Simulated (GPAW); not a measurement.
# AlO (Pm-3m) in GPAW: further runs

The runs below take AlO through relaxation of cell and atoms, with RPBE, PW91.

Everything below comes from runs of GPAW 26.7.0. Logs are shortened: lines on timing, memory, paths and dates and some standing lists are left out, and cuts for length are marked. The log counts tension as positive stress, the text compression.

## (1) Starting point

Symmetry: Pm-3m, No. 221, cubic system. Conventional cell: a = 2.769 Å, b = 2.769 Å, c = 2.769 Å, α = 90.00°, β = 90.00°, γ = 90.00°. Around Al (site symmetry m-3m) lie 8 O at 2.40 Å. O (site symmetry m-3m) is surrounded by 8 Al at 2.40 Å.

The cell was built by a generator and needn't be a form met in nature.

## (2) Relaxation of cell and atoms, RPBE

Input file run.py:

```python
from ase.filters import FrechetCellFilter
from ase.io import read, write
from ase.optimize import BFGS
from gpaw import GPAW, PW

atoms = read('AlO.xyz')

calc = GPAW(mode=PW(800),
            xc='RPBE',
            kpts={'size': (8, 8, 8), 'gamma': True},
            occupations={'name': 'fermi-dirac', 'width': 0.05},
            nbands=12,
            convergence={'density': 1e-05, 'energy': 1e-05},
            maxiter=150,
            txt='gpaw.txt')
atoms.calc = calc
opt = BFGS(FrechetCellFilter(atoms), trajectory='relax.traj', logfile='-')
done = opt.run(fmax=0.02, steps=60)
calc.write('gs.gpw')
write('result.traj', atoms)
print('Converged:', done)
print('Cell:', atoms.cell.cellpar().round(4))
print('Volume:', round(atoms.get_volume(), 4))
print(atoms.get_scaled_positions().round(5))
```

Input file AlO.xyz:

```xyz
2
Lattice="2.7691900000 0.0000000000 0.0000000000 0.0000000000 2.7691900000 0.0000000000 0.0000000000 0.0000000000 2.7691900000" Properties=species:S:1:pos:R:3 pbc="T T T"
Al     1.3845950000      1.3845950000      1.3845950000
O      0.0000000000      0.0000000000      0.0000000000
```

Potentials or basis: the program's PAW data sets (release 1.2.1) made for this functional, pw.

Run with:

```console
$ OMP_NUM_THREADS=1 python run.py
```

gpaw.txt:

```text
__  _  _
 | _ |_)|_||  |
 |__||  | ||/\| - 26.7.0

Input parameters:
  mode=PW(ecut=800.0),
  convergence={'density': 1e-05, 'energy': 1e-05},
  kpts=MonkhorstPack(size=(8, 8, 8), gamma=True),
  maxiter=150,
  nbands=12,
  occupations=Occupations(name='fermi-dirac', width=0.05),
  xc=XC(name='RPBE')

Diagonalizing LCAO Hamiltonian
Converting LCAO to pw mode
   .------.
  /|      |
 * |      |
 | .-Al---.
 |/      /
 O------*

Atoms  # Å, Bohr magnetons
|   | symbol |        x |        y |        z |    initial magnetic moments |
|---|--------|----------|----------|----------|-----------------------------|
| 0 |     Al | 1.384595 | 1.384595 | 1.384595 | ( 0.0000,  0.0000,  0.0000) |
| 1 |      O | 0.000000 | 0.000000 | 0.000000 | ( 0.0000,  0.0000,  0.0000) |

Unit cell  # Å
| periodic |        x |        y |        z |  lengths |    angles |
|----------|----------|----------|----------|----------|-----------|
|      yes | 2.769190 | 0.000000 | 0.000000 | 2.769190 | 90.000000 |
|      yes | 0.000000 | 2.769190 | 0.000000 | 2.769190 | 90.000000 |
|      yes | 0.000000 | 0.000000 | 2.769190 | 2.769190 | 90.000000 |

Number of symmetries: 48
Symmetry operations  # r_c * U_cc + t_c -> r_c
|    | kind |            matrix            |
|----|------|------------------------------|
|  0 |  E   |  1, 0, 0,  0, 1, 0,  0, 0, 1 |
|  1 |  σ   |  1, 0, 0,  0, 1, 0,  0, 0,-1 |
|  2 |  σ   |  1, 0, 0,  0, 0, 1,  0, 1, 0 |
|  3 |  C4  |  1, 0, 0,  0, 0, 1,  0,-1, 0 |
|  4 |  C4  |  1, 0, 0,  0, 0,-1,  0, 1, 0 |
|  5 |  σ   |  1, 0, 0,  0, 0,-1,  0,-1, 0 |
|  6 |  σ   |  1, 0, 0,  0,-1, 0,  0, 0, 1 |
|  7 |  C2  |  1, 0, 0,  0,-1, 0,  0, 0,-1 |
|  8 |  σ   |  0, 1, 0,  1, 0, 0,  0, 0, 1 |
|  9 |  C2  |  0, 1, 0,  1, 0, 0,  0, 0,-1 |
| 10 |  C3  |  0, 1, 0,  0, 0, 1,  1, 0, 0 |
| 11 |  S6  |  0, 1, 0,  0, 0, 1, -1, 0, 0 |
| 12 |  S6  |  0, 1, 0,  0, 0,-1,  1, 0, 0 |
| 13 |  C3  |  0, 1, 0,  0, 0,-1, -1, 0, 0 |
| 14 |  C4  |  0, 1, 0, -1, 0, 0,  0, 0, 1 |
| 15 |  S4  |  0, 1, 0, -1, 0, 0,  0, 0,-1 |
| 16 |  C3  |  0, 0, 1,  1, 0, 0,  0, 1, 0 |
| 17 |  S6  |  0, 0, 1,  1, 0, 0,  0,-1, 0 |
| 18 |  σ   |  0, 0, 1,  0, 1, 0,  1, 0, 0 |
| 19 |  C4  |  0, 0, 1,  0, 1, 0, -1, 0, 0 |
| 20 |  C2  |  0, 0, 1,  0,-1, 0,  1, 0, 0 |
| 21 |  S4  |  0, 0, 1,  0,-1, 0, -1, 0, 0 |
| 22 |  S6  |  0, 0, 1, -1, 0, 0,  0, 1, 0 |
| 23 |  C3  |  0, 0, 1, -1, 0, 0,  0,-1, 0 |
| 24 |  S6  |  0, 0,-1,  1, 0, 0,  0, 1, 0 |
| 25 |  C3  |  0, 0,-1,  1, 0, 0,  0,-1, 0 |
| 26 |  C4  |  0, 0,-1,  0, 1, 0,  1, 0, 0 |
| 27 |  σ   |  0, 0,-1,  0, 1, 0, -1, 0, 0 |
| 28 |  S4  |  0, 0,-1,  0,-1, 0,  1, 0, 0 |
| 29 |  C2  |  0, 0,-1,  0,-1, 0, -1, 0, 0 |
| 30 |  C3  |  0, 0,-1, -1, 0, 0,  0, 1, 0 |
| 31 |  S6  |  0, 0,-1, -1, 0, 0,  0,-1, 0 |
| 32 |  C4  |  0,-1, 0,  1, 0, 0,  0, 0, 1 |
| 33 |  S4  |  0,-1, 0,  1, 0, 0,  0, 0,-1 |
[... 176 lines left out ...]
Fermi level: 9.283
Eigenvalues  # (at kpt = [0.000, 0.000, 0.000])
| band index |      eig [eV] | occ [0-2] |
|------------|---------------|-----------|
|          0 |       -12.017 |     2.000 |
|          1 |         4.277 |     2.000 |
|          2 |         4.801 |     2.000 |
|          3 |         4.801 |     2.000 |
|          4 |         4.801 |     2.000 |
|          5 |        14.879 |     0.000 |
|          6 |        14.879 |     0.000 |
|          7 |        20.419 |     0.000 |
|          8 |        20.419 |     0.000 |
|          9 |        20.419 |     0.000 |
|         10 |        29.785 |     0.000 |
|         11 |        29.785 |     0.000 |

No gap
No difference between direct/indirect transitions

Stress tensor  # eV/Ang^3
|         x |         y |         z |
|-----------|-----------|-----------|
| -0.020403 |  0.000000 |  0.000000 |
|  0.000000 | -0.020403 |  0.000000 |
|  0.000000 |  0.000000 | -0.020403 |

Forces  # eV/Ang
|        x |       y |        z |
|----------|---------|----------|
| -0.00000 | 0.00000 | -0.00000 |  # Al   0
| -0.00000 | 0.00000 | -0.00000 |  # O    1

Interpolating wave functions to new cell

           Al

       O

Atoms  # Å, Bohr magnetons
|   | symbol |         x |        y |         z |    initial magnetic moments |
|---|--------|-----------|----------|-----------|-----------------------------|
| 0 |     Al |  1.386739 | 1.386739 |  1.386739 | ( 0.0000,  0.0000,  0.0000) |
| 1 |      O | -0.000000 | 0.000000 | -0.000000 | ( 0.0000,  0.0000,  0.0000) |

Unit cell  # Å
| periodic |         x |         y |        z |  lengths |    angles |
|----------|-----------|-----------|----------|----------|-----------|
|      yes |  2.773478 | -0.000000 | 0.000000 | 2.773478 | 90.000000 |
|      yes | -0.000000 |  2.773478 | 0.000000 | 2.773478 | 90.000000 |
|      yes |  0.000000 |  0.000000 | 2.773478 | 2.773478 | 90.000000 |

Number of symmetries: 48
Symmetry operations  # r_c * U_cc + t_c -> r_c
|    | kind |            matrix            |
|----|------|------------------------------|
|  0 |  E   |  1, 0, 0,  0, 1, 0,  0, 0, 1 |
|  1 |  σ   |  1, 0, 0,  0, 1, 0,  0, 0,-1 |
|  2 |  σ   |  1, 0, 0,  0, 0, 1,  0, 1, 0 |
|  3 |  C4  |  1, 0, 0,  0, 0, 1,  0,-1, 0 |
|  4 |  C4  |  1, 0, 0,  0, 0,-1,  0, 1, 0 |
|  5 |  σ   |  1, 0, 0,  0, 0,-1,  0,-1, 0 |
|  6 |  σ   |  1, 0, 0,  0,-1, 0,  0, 0, 1 |
|  7 |  C2  |  1, 0, 0,  0,-1, 0,  0, 0,-1 |
|  8 |  σ   |  0, 1, 0,  1, 0, 0,  0, 0, 1 |
|  9 |  C2  |  0, 1, 0,  1, 0, 0,  0, 0,-1 |
| 10 |  C3  |  0, 1, 0,  0, 0, 1,  1, 0, 0 |
| 11 |  S6  |  0, 1, 0,  0, 0, 1, -1, 0, 0 |
| 12 |  S6  |  0, 1, 0,  0, 0,-1,  1, 0, 0 |
| 13 |  C3  |  0, 1, 0,  0, 0,-1, -1, 0, 0 |
| 14 |  C4  |  0, 1, 0, -1, 0, 0,  0, 0, 1 |
| 15 |  S4  |  0, 1, 0, -1, 0, 0,  0, 0,-1 |
| 16 |  C3  |  0, 0, 1,  1, 0, 0,  0, 1, 0 |
| 17 |  S6  |  0, 0, 1,  1, 0, 0,  0,-1, 0 |
| 18 |  σ   |  0, 0, 1,  0, 1, 0,  1, 0, 0 |
| 19 |  C4  |  0, 0, 1,  0, 1, 0, -1, 0, 0 |
| 20 |  C2  |  0, 0, 1,  0,-1, 0,  1, 0, 0 |
| 21 |  S4  |  0, 0, 1,  0,-1, 0, -1, 0, 0 |
| 22 |  S6  |  0, 0, 1, -1, 0, 0,  0, 1, 0 |
| 23 |  C3  |  0, 0, 1, -1, 0, 0,  0,-1, 0 |
| 24 |  S6  |  0, 0,-1,  1, 0, 0,  0, 1, 0 |
| 25 |  C3  |  0, 0,-1,  1, 0, 0,  0,-1, 0 |
| 26 |  C4  |  0, 0,-1,  0, 1, 0,  1, 0, 0 |
| 27 |  σ   |  0, 0,-1,  0, 1, 0, -1, 0, 0 |
| 28 |  S4  |  0, 0,-1,  0,-1, 0,  1, 0, 0 |
| 29 |  C2  |  0, 0,-1,  0,-1, 0, -1, 0, 0 |
| 30 |  C3  |  0, 0,-1, -1, 0, 0,  0, 1, 0 |
| 31 |  S6  |  0, 0,-1, -1, 0, 0,  0,-1, 0 |
| 32 |  C4  |  0,-1, 0,  1, 0, 0,  0, 0, 1 |
| 33 |  S4  |  0,-1, 0,  1, 0, 0,  0, 0,-1 |
[... 174 lines left out ...]
Fermi level: 9.211
Eigenvalues  # (at kpt = [0.000, 0.000, 0.000])
| band index |      eig [eV] | occ [0-2] |
|------------|---------------|-----------|
|          0 |       -12.035 |     2.000 |
|          1 |         4.202 |     2.000 |
|          2 |         4.761 |     2.000 |
|          3 |         4.761 |     2.000 |
|          4 |         4.761 |     2.000 |
|          5 |        14.825 |     0.000 |
|          6 |        14.825 |     0.000 |
|          7 |        20.310 |     0.000 |
|          8 |        20.310 |     0.000 |
|          9 |        20.310 |     0.000 |
|         10 |        29.680 |     0.000 |
|         11 |        29.680 |     0.000 |

No gap
No difference between direct/indirect transitions

Stress tensor  # eV/Ang^3
|         x |         y |         z |
|-----------|-----------|-----------|
| -0.016399 |  0.000000 |  0.000000 |
|  0.000000 | -0.016399 |  0.000000 |
|  0.000000 |  0.000000 | -0.016399 |

Forces  # eV/Ang
|        x |        y |        z |
|----------|----------|----------|
| -0.00000 | -0.00000 | -0.00000 |  # Al   0
|  0.00000 |  0.00000 | -0.00000 |  # O    1

Interpolating wave functions to new cell

           Al

       O

Atoms  # Å, Bohr magnetons
|   | symbol |         x |         y |         z |    initial magnetic moments |
|---|--------|-----------|-----------|-----------|-----------------------------|
| 0 |     Al |  1.395768 |  1.395768 |  1.395768 | ( 0.0000,  0.0000,  0.0000) |
| 1 |      O | -0.000000 | -0.000000 | -0.000000 | ( 0.0000,  0.0000,  0.0000) |

Unit cell  # Å
| periodic |         x |        y |        z |  lengths |    angles |
|----------|-----------|----------|----------|----------|-----------|
|      yes |  2.791537 | 0.000000 | 0.000000 | 2.791537 | 90.000000 |
|      yes | -0.000000 | 2.791537 | 0.000000 | 2.791537 | 90.000000 |
|      yes |  0.000000 | 0.000000 | 2.791537 | 2.791537 | 90.000000 |

Number of symmetries: 48
Symmetry operations  # r_c * U_cc + t_c -> r_c
|    | kind |            matrix            |
|----|------|------------------------------|
|  0 |  E   |  1, 0, 0,  0, 1, 0,  0, 0, 1 |
|  1 |  σ   |  1, 0, 0,  0, 1, 0,  0, 0,-1 |
|  2 |  σ   |  1, 0, 0,  0, 0, 1,  0, 1, 0 |
|  3 |  C4  |  1, 0, 0,  0, 0, 1,  0,-1, 0 |
|  4 |  C4  |  1, 0, 0,  0, 0,-1,  0, 1, 0 |
|  5 |  σ   |  1, 0, 0,  0, 0,-1,  0,-1, 0 |
|  6 |  σ   |  1, 0, 0,  0,-1, 0,  0, 0, 1 |
|  7 |  C2  |  1, 0, 0,  0,-1, 0,  0, 0,-1 |
|  8 |  σ   |  0, 1, 0,  1, 0, 0,  0, 0, 1 |
|  9 |  C2  |  0, 1, 0,  1, 0, 0,  0, 0,-1 |
| 10 |  C3  |  0, 1, 0,  0, 0, 1,  1, 0, 0 |
| 11 |  S6  |  0, 1, 0,  0, 0, 1, -1, 0, 0 |
| 12 |  S6  |  0, 1, 0,  0, 0,-1,  1, 0, 0 |
| 13 |  C3  |  0, 1, 0,  0, 0,-1, -1, 0, 0 |
| 14 |  C4  |  0, 1, 0, -1, 0, 0,  0, 0, 1 |
| 15 |  S4  |  0, 1, 0, -1, 0, 0,  0, 0,-1 |
| 16 |  C3  |  0, 0, 1,  1, 0, 0,  0, 1, 0 |
| 17 |  S6  |  0, 0, 1,  1, 0, 0,  0,-1, 0 |
| 18 |  σ   |  0, 0, 1,  0, 1, 0,  1, 0, 0 |
| 19 |  C4  |  0, 0, 1,  0, 1, 0, -1, 0, 0 |
| 20 |  C2  |  0, 0, 1,  0,-1, 0,  1, 0, 0 |
| 21 |  S4  |  0, 0, 1,  0,-1, 0, -1, 0, 0 |
| 22 |  S6  |  0, 0, 1, -1, 0, 0,  0, 1, 0 |
| 23 |  C3  |  0, 0, 1, -1, 0, 0,  0,-1, 0 |
| 24 |  S6  |  0, 0,-1,  1, 0, 0,  0, 1, 0 |
| 25 |  C3  |  0, 0,-1,  1, 0, 0,  0,-1, 0 |
| 26 |  C4  |  0, 0,-1,  0, 1, 0,  1, 0, 0 |
| 27 |  σ   |  0, 0,-1,  0, 1, 0, -1, 0, 0 |
| 28 |  S4  |  0, 0,-1,  0,-1, 0,  1, 0, 0 |
| 29 |  C2  |  0, 0,-1,  0,-1, 0, -1, 0, 0 |
| 30 |  C3  |  0, 0,-1, -1, 0, 0,  0, 1, 0 |
| 31 |  S6  |  0, 0,-1, -1, 0, 0,  0,-1, 0 |
| 32 |  C4  |  0,-1, 0,  1, 0, 0,  0, 0, 1 |
| 33 |  S4  |  0,-1, 0,  1, 0, 0,  0, 0,-1 |
[... 174 lines left out ...]
Fermi level: 8.913
Eigenvalues  # (at kpt = [0.000, 0.000, 0.000])
| band index |      eig [eV] | occ [0-2] |
|------------|---------------|-----------|
|          0 |       -12.107 |     2.000 |
|          1 |         3.892 |     2.000 |
|          2 |         4.594 |     2.000 |
|          3 |         4.594 |     2.000 |
|          4 |         4.594 |     2.000 |
|          5 |        14.597 |     0.000 |
|          6 |        14.597 |     0.000 |
|          7 |        19.855 |     0.000 |
|          8 |        19.855 |     0.000 |
|          9 |        19.855 |     0.000 |
|         10 |        29.244 |     0.000 |
|         11 |        29.244 |     0.000 |

No gap
No difference between direct/indirect transitions

Stress tensor  # eV/Ang^3
|         x |         y |         z |
|-----------|-----------|-----------|
| -0.000368 | -0.000000 |  0.000000 |
| -0.000000 | -0.000368 |  0.000000 |
|  0.000000 |  0.000000 | -0.000368 |

Forces  # eV/Ang
|       x |       y |        z |
|---------|---------|----------|
| 0.00000 | 0.00000 |  0.00000 |  # Al   0
| 0.00000 | 0.00000 | -0.00000 |  # O    1

# Writing to gs.gpw (mode='')
```

Run time: 17 s. Hardware: 1 thread of Arm Neoverse V2, shared host; peak memory 0.16 GiB.

Results:

- Free energy: -9.5362 eV
- Relaxed volume: 10.88 Å³/atom
- Relaxed cell: a = 2.792 Å, b = 2.792 Å, c = 2.792 Å, α = 90.00°, β = 90.00°, γ = 90.00°
- Space group after relaxing (to 0.05 Å): Pm-3m (No. 221)
- Energy gained by relaxing: 2.8 meV/atom
- Ionic steps: 3
- Pressure after relaxing: 0.1 GPa
- Band gap on the k mesh: none (metal or under the smearing width)

Step by step:
```tsv
step	energy change (eV)	largest force (eV/Å)	pressure (GPa)	volume (Å³)
1	0.0000	0.0000	3.27	21.24
2	-0.0019	0.0000	2.63	21.33
3	-0.0057	0.0000	0.06	21.75
```

Final structure:
```yaml
crystal:
  lattice:
    - [2.79154, 0.00000, 0.00000]
    - [0.00000, 2.79154, 0.00000]
    - [0.00000, 0.00000, 2.79154]
  atoms:
    - { symbol: Al, position: [0.50000, 0.50000, 0.50000] }
    - { symbol: O, position: [0.00000, 0.00000, 0.00000] }
```

Caveat: the real-space grid changes only in steps as the cell moves; an odd number of electrons without spin polarisation forces a metal; a magnetic or distorted state may lie lower.

## (3) Relaxation of cell and atoms, PW91

run.py: that of step 2 with these lines changed.

```diff
@@ -3,3 +3,5 @@
 from ase.optimize import BFGS
-from gpaw import GPAW, PW
+from gpaw import GPAW, PW, setup_paths
+
+setup_paths.insert(0, '.')
 
@@ -8,3 +10,3 @@
 calc = GPAW(mode=PW(800),
-            xc='RPBE',
+            xc='GGA_X_PW91+GGA_C_PW91',
             kpts={'size': (8, 8, 8), 'gamma': True},
```

AlO.xyz is that of step 2.

Potentials or basis: PAW data sets generated in the run's folder for this functional, pw.

Run with:

```console
$ gpaw-setup -f GGA_X_PW91+GGA_C_PW91 Al O
$ OMP_NUM_THREADS=1 python run.py
```

Wall time 8.3 s (1 thread of Arm Neoverse V2, shared host); peak memory 0.14 GiB.

Results (log left out):

```
Free energy             : -10.3065 eV
Pressure after relaxing : -0.2 GPa
Band gap on the k mesh  : none (metal or under the smearing width)
```

Final structure:
```yaml
crystal:
  lattice:
    - [2.76919, 0.00000, 0.00000]
    - [0.00000, 2.76919, 0.00000]
    - [0.00000, 0.00000, 2.76919]
  atoms:
    - { symbol: Al, position: [0.50000, 0.50000, 0.50000] }
    - { symbol: O, position: [0.00000, 0.00000, 0.00000] }
```

Levels at points of the mesh, in eV from the Fermi level:
```tsv
k point	band 2	band 3	band 4	band 5	band 6	band 7	band 8
(0.00, 0.00, 0.00)	-4.96	-4.47	-4.47	-4.47	5.68	5.68	11.04
(0.50, 0.00, 0.00)	-10.25	-3.91	-3.91	0.14	2.12	8.69	9.66
(0.50, 0.50, 0.00)	-8.00	-8.00	-3.42	-2.45	4.96	4.96	8.06
(0.50, 0.50, 0.50)	-6.46	-6.46	-6.46	0.65	0.65	0.65	4.37
```

Caveat: the relaxation stopped at its first step, so nothing moved; the real-space grid changes only in steps as the cell moves; an odd number of electrons without spin polarisation forces a metal; a magnetic or distorted state may lie lower.
